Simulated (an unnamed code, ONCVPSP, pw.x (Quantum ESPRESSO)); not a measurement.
## pw.x on bcc W: one setting changed

Potential: optimised norm-conserving Vanderbilt (ONCV), ONCVPSP 4.0.1.1 (patched build), PBE; core [Kr] 4d10 4f14, reference 5s2 5p6 5d4 6s2; waves: 5s+6s: rc 1.70 bohr, ncon 4, nbas 7, qcut 6.4 1/bohr, 2 projectors; 5p: rc 1.80 bohr, ncon 4, nbas 9, qcut 6.1 1/bohr, 2 projectors, debl 0.8 Ha; 5d: rc 1.70 bohr, ncon 4, nbas 9, qcut 8.7 1/bohr, local; local part: the d channel; core correction: Teter function, parameters optimised by the program. In the p channel the program set the typed energies aside and used -1.588, 0.250 Ha.

The reference run (k-mesh 14³, cutoffs 50/200 Ry, Fermi–Dirac 0.01 Ry, mixing_beta 0.4, conv_thr 1e-9, no spin) gives -2.28 GPa at 16.130 Å³/atom, where all-electron LAPW gives 0.30 GPa. This run, with its own iteration cap, changes tot_charge to -2, a wrong or extreme entry chosen on purpose.

```
&control
  calculation='scf', prefix='x', pseudo_dir='./', outdir='./tmp', tstress=.true., disk_io='none'
/
&system
  ibrav=0, nat=1, ntyp=1, ecutwfc=50, ecutrho=200, nbnd=15,
  occupations='smearing', smearing='fd', degauss=0.01, tot_charge=-2
/
&electrons
  conv_thr=1e-09, mixing_beta=0.4, electron_maxstep=70
/
ATOMIC_SPECIES
W 1.0 W.UPF
CELL_PARAMETERS angstrom
  -1.59168867 1.59168867 1.59168867
  1.59168867 -1.59168867 1.59168867
  1.59168867 1.59168867 -1.59168867
ATOMIC_POSITIONS crystal
W 0.0000 0.0000 0.0000
K_POINTS automatic
14 14 14 0 0 0
```

```bash
pw.x < W.scf.in > W.scf.out
```

How does the run end?

It converges in 8 iterations; the free energy moves by +46.44 eV/atom and the pressure by +513.76 GPa. The cell is charged against a uniform background, so energy and pressure depend on the zero of the potential and are not those of the crystal.

```
Message from routine setup:
     using ibrav=0 with symmetry is DISCOURAGED, use correct ibrav instead
     lattice parameter (alat)  =       5.2098  a.u.
     unit-cell volume          =     108.8506 (a.u.)^3
     number of electrons       =        16.00
     number of Kohn-Sham states=           15
     kinetic-energy cutoff     =      50.0000  Ry
     charge density cutoff     =     200.0000  Ry
     scf convergence threshold =      1.0E-09
     Exchange-correlation= PBE
     number of k points=   104  Fermi-Dirac smearing, width (Ry)=  0.0100
     iteration #  1     ecut=    50.00 Ry     beta= 0.40
     total energy              =    -145.63115793 Ry
     estimated scf accuracy    <       1.12313564 Ry
     iteration #  2     ecut=    50.00 Ry     beta= 0.40
     total energy              =    -145.70176755 Ry
     estimated scf accuracy    <       0.08221751 Ry
     iteration #  3     ecut=    50.00 Ry     beta= 0.40
     total energy              =    -145.72288461 Ry
     estimated scf accuracy    <       0.00058786 Ry
     [... 2 iterations left out ...]
     iteration #  6     ecut=    50.00 Ry     beta= 0.40
     total energy              =    -145.72297469 Ry
     estimated scf accuracy    <       0.00000004 Ry
     iteration #  7     ecut=    50.00 Ry     beta= 0.40
     total energy              =    -145.72297470 Ry
     estimated scf accuracy    <          3.1E-09 Ry
     iteration #  8     ecut=    50.00 Ry     beta= 0.40
     the Fermi energy is    24.2741 ev
!    total energy              =    -145.72297470 Ry
     estimated scf accuracy    <          6.5E-11 Ry
     smearing contrib. (-TS)   =      -0.00439598 Ry
     The total energy is F=E-TS. E is the sum of the following terms:
     one-electron contribution =     -13.13757551 Ry
     hartree contribution      =      17.94364160 Ry
     xc contribution           =     -31.95350364 Ry
     ewald contribution        =    -118.57114116 Ry
     convergence has been achieved in   8 iterations
          total   stress  (Ry/bohr**3)                   (kbar)     P=     5114.81
     Message from routine punch:
     Nothing written, as per user request (disk_io='none')
```

The run took about 19 s on one core of a shared host (Neoverse-N1, 64 threads, 124 GiB, load 53).

Quantum ESPRESSO was version 7.5.
